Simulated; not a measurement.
## EuN: computed DOS

```xyz
2
Lattice="0.0000 2.6943 2.6943 2.6943 0.0000 2.6943 2.6943 2.6943 0.0000" Properties=species:S:1:pos:R:3 pbc="T T T"
Eu    0.0000    0.0000    0.0000
N     1.3471    1.3471    1.3471
```

The structure comes from a relaxation in the same program, started in the zincblende type, and has space group F-43m. Whether it is a known phase or the ground state wasn't checked.

Where the f shell is localised, expect the real compound to differ from this run without U.

Other magnetic orders may lie lower; this is the state that the run reached.

Spin–orbit coupling is left out, though it moves levels of the heavy atoms by tenths of an eV or more.

All numbers below come from DFT, PBE, all-electron LAPW, scalar-relativistic.

Settings: a Γ-centred 12×12×12 k mesh, Fermi–Dirac smearing of 0.08 eV, basis error target 0.25 meV/atom, spin-polarised from start moments Eu1 7 μB, ending with a cell moment of 6.00 μB.

States per eV and cell, averaged over 0.4 eV, from -12.6 to 6.0 eV, with energies (bin centres) from the Fermi level; empty bins are left out. The partial columns, the largest 5 alone, are projections on Löwdin-orthogonalised atomic shells (those that the program's projection atoms carry: the occupied ones and, for some elements, an empty d or f shell; other empty shells have no column), summed over atoms of an element and both spins. Weights on diffuse s and p shells depend on that basis and aren't pure angular character.

```tsv
E (eV)	spin-up	spin-down	Eu 4f	Eu 5d	N 2p	N 2s	Eu 6s
-12.5	0.00	0.02	0.00	0.00	0.00	0.01	0.01
-12.1	0.03	0.15	0.00	0.01	0.00	0.12	0.03
-11.7	0.26	0.44	0.01	0.07	0.00	0.46	0.08
-11.3	1.11	1.45	0.02	0.40	0.01	1.69	0.10
-10.9	1.10	0.44	0.01	0.29	0.00	1.03	0.02
-2.9	0.20	0.19	0.01	0.14	0.20	0.00	0.02
-2.5	0.89	0.81	0.08	0.51	0.95	0.01	0.12
-2.1	1.37	1.22	0.22	0.61	1.54	0.01	0.13
-1.7	2.33	2.13	0.48	1.02	2.77	0.01	0.06
-1.3	2.17	1.75	0.79	0.61	2.35	0.00	0.04
-0.9	0.65	1.12	0.44	0.15	1.11	0.00	0.02
-0.5	12.39	0.28	12.10	0.17	0.30	0.01	0.04
-0.1	3.39	0.00	2.54	0.32	0.48	0.00	0.02
0.3	1.60	0.00	0.83	0.12	0.61	0.00	0.02
1.9	0.17	0.03	0.01	0.14	0.01	0.01	0.02
2.3	0.54	0.07	0.03	0.41	0.05	0.02	0.05
2.7	0.43	0.84	0.16	0.82	0.08	0.04	0.11
3.1	0.44	1.56	0.64	0.90	0.15	0.04	0.19
3.5	0.47	0.69	0.48	0.43	0.12	0.03	0.07
3.9	0.45	8.04	7.50	0.65	0.17	0.03	0.07
4.3	1.04	7.07	6.80	0.91	0.26	0.04	0.06
4.7	1.22	0.90	0.55	1.09	0.33	0.03	0.05
5.1	0.54	1.27	0.45	1.02	0.20	0.03	0.05
5.5	0.94	1.74	0.49	1.56	0.37	0.06	0.10
5.9	0.70	0.42	0.06	0.89	0.11	0.01	0.01
```

Task: Which of the resolved shells contributes most within 0.3 eV of the Fermi level?

Result: Eu 4f, with 70 % of all states there; N 2p follows with 19 %.

Task: Where is the centre of the filled Eu 4f states between -14 eV and the top of the filled states?

Result: -0.59 eV from the Fermi level.

Timing: the run behind this (2 atoms in its input) needed 1.8 min (wall time) on one thread (processor not recorded). The command was `dft run input.yaml --threads 1 --pin off --max-ram 3072MiB --backend cpu --events-out ev --progress --plain --runs-dir out`. The program was a development build.
